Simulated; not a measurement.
CrI2:

```
CELL_PARAMETERS angstrom
0.00000 3.59514 3.59514
3.59514 0.00000 3.59514
3.59514 3.59514 0.00000
ATOMIC_POSITIONS crystal
Cr 0.00000 0.00000 0.00000
I 0.25000 0.25000 0.25000
I 0.75000 0.75000 0.75000
```

Measurements of this composition are mostly on another form, of space group No. 36.

Base run:

| Quantity | Value |
| --- | --- |
| Program | unnamed code |
| Functional | PBEsol |
| Potentials or basis | built-in PAW |
| Cutoff | 420 eV (not typed: the program's choice for these potentials) |
| k mesh | 5 × 5 × 5 |
| Occupations | gaussian, width 0.05 eV |
| Spin | collinear spin, random start |
| Starting moments | [-1.25, 0.0, 0.0] μB |
| Hubbard terms | Cr d U = 7 eV |

Its results: band gap on the k mesh none (metal or under the smearing width); pressure 2.3 GPa; net moment -4.10 μB per cell; site moments Cr -4.44; I +0.32 μB.

**Question.** The run is repeated on the same cell with these changes: functional from PBEsol to PBE; moments at the start from [-1.25, 0.0, 0.0] to [2.59, 0.0, 0.0]. What comes out?

**Answer.** Band gap on the k mesh none (metal or under the smearing width); pressure 4.7 GPa; net moment 4.02 μB per cell; site moments Cr +4.45; I -0.35 μB.

Caveats: the magnetic or orbital state may not be the lowest; the PAW data sets come from PBE, with cores solved anew for the run's functional, which leaves a small shift of forces and pressure (some runs).

Wall-clock times with 3 atoms in the input: PBE+U single point, 4.6 s; PBEsol+U single point, 5.5 s. They ran on 2 threads of Arm Neoverse V1. Launch command: `dft run input.yaml --threads 2 --pin off --max-ram 5632MiB --backend cpu --events-out ev --progress --plain --runs-dir out`. The times give a sense of scale, and aren't a controlled comparison. The hosts were shared, so the times are rough. The program was a development build.
